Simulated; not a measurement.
**Kick test of a cell of Ga2Os**

The structure comes from a generated guess, relaxed at this level; another structure or a mixture of phases may lie lower.

These are results of an electronic-structure code, DFT PBE, scalar-relativistic, plane waves, PAW, not measurements. Plane waves to 420 eV, a k mesh through Γ of 16×16×8 on the computed 3-atom cell and Gaussian smearing (0.10 eV); no spin polarisation.

The cell below (3 atoms, space group P4/mmm (No. 123)) is relaxed within its symmetry.

```yaml
crystal:
  lattice:
    - [2.97163, 0.00000, 0.00000]
    - [0.00000, 2.97163, 0.00000]
    - [0.00000, 0.00000, 5.66298]
  atoms:
    - { symbol: Ga, position: [0.50000, 0.50000, 0.72266] }
    - { symbol: Ga, position: [0.50000, 0.50000, 0.27734] }
    - { symbol: Os, position: [0.00000, 0.00000, 0.00000] }
```

For the test a repeat of it with 6 atoms (edges 2.97, 5.66, 5.94 Å) was strained at random (σ = 1.5 % a component), the atoms were moved at random (σ = 0.10 Å), and all was relaxed again on a coarse 8×4×4 mesh (in the run’s order of axes) with 0.20 eV smearing, with no symmetry imposed.

These runs have no spin–orbit coupling, which can matter for Os.

Q: What happens?

A: It returns, within 1 meV/atom of the unmoved cell on that mesh and with the same symmetry when read at 0.1 Å. So it is stable against the distortions that fit this cell and that this random move excites. Modes that don't fit the cell aren't tested.

Wall times, where recorded: PBE single point (6 atoms), 10 s; PBE cell relaxation (2 runs, 3 to 6 atoms), 61 s to 3 min each. They ran on one thread of Intel Xeon at 2.7 GHz. Launch command: `dft run input.yaml --threads 1 --pin off --max-ram 2560MiB --backend cpu --events-out ev --progress --plain --runs-dir out`. The times give a sense of scale, and aren't a controlled comparison. The hosts were shared, and the program was a development build.
